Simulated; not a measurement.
Input and output of a field-response calculation (clamped ions) on a 12-atom cell of TiO₂ built on monoclinic HfO2 (relaxed group P2_1/c) (a plane-wave code, r2SCAN). The cell was relaxed beforehand with r2SCAN.

Input file:
```yaml
crystal:
  lattice:
    - [4.8034638742, 0.0, -0.018477579]
    - [0.0, 4.8665845341, 0.0]
    - [-0.8448343849, 0.0, 4.9689819188]
  atoms:
    - { symbol: Ti, position: [0.2770109266, 0.4454957368, 0.7145491956] }
    - { symbol: Ti, position: [0.7229890734, 0.9454957368, 0.7854508044] }
    - { symbol: Ti, position: [0.7229890734, 0.5545042632, 0.2854508044] }
    - { symbol: Ti, position: [0.2770109266, 0.0545042632, 0.2145491956] }
    - { symbol: O, position: [0.4463089557, 0.7419958939, 0.9634471535] }
    - { symbol: O, position: [0.5536910443, 0.2419958939, 0.5365528465] }
    - { symbol: O, position: [0.5536910443, 0.2580041061, 0.0365528465] }
    - { symbol: O, position: [0.4463089557, 0.7580041061, 0.4634471535] }
    - { symbol: O, position: [0.0635758105, 0.3224640599, 0.3521157703] }
    - { symbol: O, position: [0.9364241895, 0.8224640599, 0.1478842297] }
    - { symbol: O, position: [0.9364241895, 0.6775359401, 0.6478842297] }
    - { symbol: O, position: [0.0635758105, 0.1775359401, 0.8521157703] }
kpoints:
  mp_grid: { grid: [4, 4, 4] }
hamiltonian:
  xc: r2scan
scf:
  occupations: { method: fixed }
dielectric: {}
```

Wall time 110 s on 1 × NVIDIA H100 80GB HBM3 with 2 threads of AMD EPYC 7R13 Processor (Zen 3), on a shared host, load about 2.6 per core; peak host memory 3 GiB.

Main lines of the log:
```
Functional definition: r2SCAN
Crystal: 12 atoms, lattice volume = 116.081 Å³
Basis set: ecut = 500 eV, 2947 PW (Γ)
Bands: 60, of which v1, the nominal top of the filled ones, is band 48 counted from 1 (47 counted from 0)
Symmetry: 4 space group operations
k-points: 36 of 64 (irreducible under 1 space group operation, time reversal used)
preconditioner: auto → Resta (q_TF=auto, 2.643 Å⁻¹)  ε∞=7.3  [insulator: Δε(μ)=3.097 eV  ℏωp=27.6 eV]
Free energy (F): -14584.836615 eV
Fermi energy:    9.980498 eV
--- Band table (eV; the first three rows and the last of 36) ---
  k-point 0: bands = […, 8.6747, 8.8893, 9.2685, 9.3756, 9.9254, 9.9805, 12.8083, 12.9093, 13.2791, 13.3977, …]
  k-point 1: bands = […, 8.4839, 8.8355, 8.9274, 9.3283, 9.5970, 9.8129, 12.8327, 13.0485, 13.2152, 13.3149, …]
  k-point 2: bands = […, 8.6097, 8.6097, 8.8935, 8.8935, 9.5465, 9.5465, 13.0097, 13.0097, 13.2254, 13.2254, …]
  k-point 35: bands = […, 8.5284, 8.5284, 8.7691, 8.7691, 9.0283, 9.0283, 12.9353, 12.9353, 13.2693, 13.2693, …]
--- Dielectric response (ions clamped): 3 representative field directions + reference, inside a basis on a mesh of 64 k-points ---
  ε∞ (high-frequency dielectric tensor):
        6.969084     0.000000     0.191749
        0.000000     7.200184     0.000000
        0.191749     0.000000     6.512464
  Born effective charges Z* (e; rows j = field, columns β = displacement):
    site 0:
         5.67107    0.49488    0.09420
         0.32654    5.76492   -0.03653
         0.07371   -0.41378    4.93169
    site 1:
         5.67107   -0.49488    0.09420
        -0.32654    5.76492    0.03653
         0.07371    0.41378    4.93169
    site 2:
         5.67107    0.49488    0.09420
         0.32654    5.76492   -0.03653
         0.07371   -0.41378    4.93169
    site 3:
         5.67107   -0.49488    0.09420
        -0.32654    5.76492    0.03653
         0.07371    0.41378    4.93169
    site 4:
        -2.52420   -0.57326   -0.05319
        -0.53002   -2.79992   -0.51681
         0.01371   -0.32545   -2.57270
    site 5:
        -2.52420    0.57326   -0.05319
         0.53002   -2.79992    0.51681
         0.01371    0.32545   -2.57270
    site 6:
        -2.52420   -0.57326   -0.05319
        -0.53002   -2.79992   -0.51681
         0.01371   -0.32545   -2.57270
    site 7:
        -2.52420    0.57326   -0.05319
         0.53002   -2.79992    0.51681
         0.01371    0.32545   -2.57270
    site 8:
        -3.14686    1.47549   -0.04101
         1.79033   -2.96500   -0.82614
        -0.08742   -0.82740   -2.35899
    site 9:
        -3.14686   -1.47549   -0.04101
        -1.79033   -2.96500    0.82614
        -0.08742    0.82740   -2.35899
    site 10:
        -3.14686    1.47549   -0.04101
         1.79033   -2.96500   -0.82614
        -0.08742   -0.82740   -2.35899
    site 11:
        -3.14686   -1.47549   -0.04101
        -1.79033   -2.96500    0.82614
        -0.08742    0.82740   -2.35899
  ε∞ is read to err by 2.3e-2, Z* by 3.3e-2 e
```

The rows of the band table are 0: (0, 0, 0) = Γ, 1: (0, 0, 1/4), 2: (0, 0, -1/2) = B, 35: (-1/2, -1/2, -1/2) = E.

ε∞: a tensor with principal values 6.44, 7.04, 7.20. Born charges, averaged over directions: Ti +5.46, O -2.82 to -2.63 e. The program notes that the ground state's band table doesn't vouch for all the bands that the response reads.

These are computed values for a spin-unpolarised cell that may be hypothetical; none is a measurement.
